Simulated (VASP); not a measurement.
VASP 6.6.1 run: Na₂S

INCAR

```
NBANDS = 17
NSW = 0
ENCUT = 520
ISIF = 2
ISMEAR = 0
LASPH = .TRUE.
LWAVE = .FALSE.
ISYM = 0
LCHARG = .FALSE.
EDIFF = 1E-7
NELM = 120
GGA = PE
LREAL = Auto
PREC = Accurate
SIGMA = 0.01
IBRION = -1
```

KPOINTS

```
KPOINTS created by Atomic Simulation Environment
0
Gamma
4 4 4
0 0 0
```

POSCAR

```
S  Na
 1.0000000000000000
     0.1085144150000000    3.3639468658000000    3.3639468658000000
     3.3639468658000000    0.1085144150000000    3.3639468658000000
     3.3639468658000000    3.3639468658000000    0.1085144150000000
 S   Na
   1   2
Cartesian
 -0.0000000000000000  0.0000000000000000  0.0000000000000000
  1.7011955423382614  1.7011955423382614  1.7011955423382614
  5.1352126042617385  5.1352126042617385  5.1352126042617385
```

The recommended PBE PAW datasets give the neutral cell 20 valence electrons.

Command

```
mpirun -np 1 vasp_std
```

Q: Predict the outcome of this run.

A: It converged. Results: gap between bands v and c on the k mesh 2.32 eV; least direct gap on the k mesh 2.32 eV; pressure -0.5 GPa. Band v is the last that the valence electrons fill when counted band by band, and c is the next.

OSZICAR

```
N       E                     dE             d eps       ncg     rms          rms(c)
DAV:   1     0.148621678760E+03    0.14862E+03   -0.10357E+04  1224   0.121E+03
DAV:   2     0.256320812469E+00   -0.14837E+03   -0.14380E+03  1333   0.318E+02
DAV:   3    -0.106400671812E+02   -0.10896E+02   -0.10835E+02  1542   0.874E+01
DAV:   4    -0.108245802162E+02   -0.18451E+00   -0.18431E+00  1506   0.123E+01
DAV:   5    -0.108284265069E+02   -0.38463E-02   -0.38459E-02  1727   0.174E+00    0.368E+00
DAV:   6    -0.100003237549E+02    0.82810E+00   -0.16373E+00  1711   0.546E+00    0.287E+00
DAV:   7    -0.994750250287E+01    0.52821E-01   -0.22813E-01  1531   0.199E+00    0.191E+00
DAV:   8    -0.995711234759E+01   -0.96098E-02   -0.21174E-02  1343   0.111E+00    0.629E-01
DAV:   9    -0.995727749449E+01   -0.16515E-03   -0.55625E-04  1691   0.139E-01    0.725E-01
DAV:  10    -0.995895061729E+01   -0.16731E-02   -0.32333E-03  1270   0.328E-01    0.549E-01
DAV:  11    -0.995871919760E+01    0.23142E-03   -0.65159E-04  1428   0.109E-01    0.219E-01
DAV:  12    -0.995869507906E+01    0.24119E-04   -0.82945E-05  1311   0.424E-02    0.952E-02
DAV:  13    -0.995868563084E+01    0.94482E-05   -0.30877E-05  1546   0.232E-02    0.389E-02
DAV:  14    -0.995868549279E+01    0.13805E-06   -0.76234E-06  1394   0.165E-02    0.316E-03
DAV:  15    -0.995868548707E+01    0.57175E-08   -0.16088E-07  1539   0.235E-03
   1 F= -.99586855E+01 E0= -.99586855E+01  d E =-.349591E-39
```

Standard output (part)

```
POSCAR found type information on POSCAR S Na
 POSCAR found :  2 types and       3 ions
|     You have a (more or less) 'small supercell' and for smaller cells       |
|     it is recommended to use the reciprocal-space projection scheme!        |
|     The real-space optimization is not efficient for small cells and it     |
|     is also less accurate ...                                               |
|     Therefore, set LREAL=.FALSE. in the INCAR file.                         |
 LDA part: xc-table for (Slater+PW92), standard interpolation
 POSCAR, INCAR and KPOINTS ok, starting setup
 WAVECAR not read
 entering main loop
```

On sound settings PBE gives a gap of 2.32 eV on its mesh and a pressure of -0.5 GPa for the intended cell.

Cost: the VASP run behind this (3 atoms in its input) needed 54 s of wall time on one MPI rank of Intel Xeon Platinum 8488C. The host was shared with other jobs.
